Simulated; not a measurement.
# Relaxing cobalt (beta-Sn type)

These are results of an electronic-structure code, DFT, PBE, plane waves (420 eV) with PAW, scalar-relativistic, not measurements.

k-point mesh 15×15×10, Fermi-Dirac smearing 0.05 eV, starting moments 1.70 ×2 μB. Cell and atoms relax.

Starting structure:

```xyz
2
Lattice="-2.2000 2.2000 1.2012 2.2000 -2.2000 1.2012 2.2000 2.2000 -1.2012" Properties=species:S:1:pos:R:3 pbc="T T T"
Co    0.0000    0.0000    0.0000
Co    0.0000    2.2000    0.6006
```

Q: The pressure at the start is 7.5 GPa. By how much does the volume change?

A: From 11.63 to 10.87 Å³ per atom, -6.5 %. The final cell has a = 2.494 Å, c = 4.035 Å (c/a = 1.618).

The cell has left the beta-Sn structure type; it ends in P6_3/mmc.

Q: How much energy does the relaxation gain?

A: 557.5 meV per atom.

The k-point mesh keeps fewer symmetry operations than the starting structure has, so the cell can leave it.

Q: Which magnetic state does it end in?

A: ferromagnetic, net 1.62 μB per atom; moments 1.70 ×2 μB.

Time and hardware: the PBE relaxation behind this (2 atoms in its input) needed 27 min of wall time on one thread of Intel Xeon Platinum 8259CL (Skylake/Cascade Lake). The host was shared with other jobs. The program was a development build.
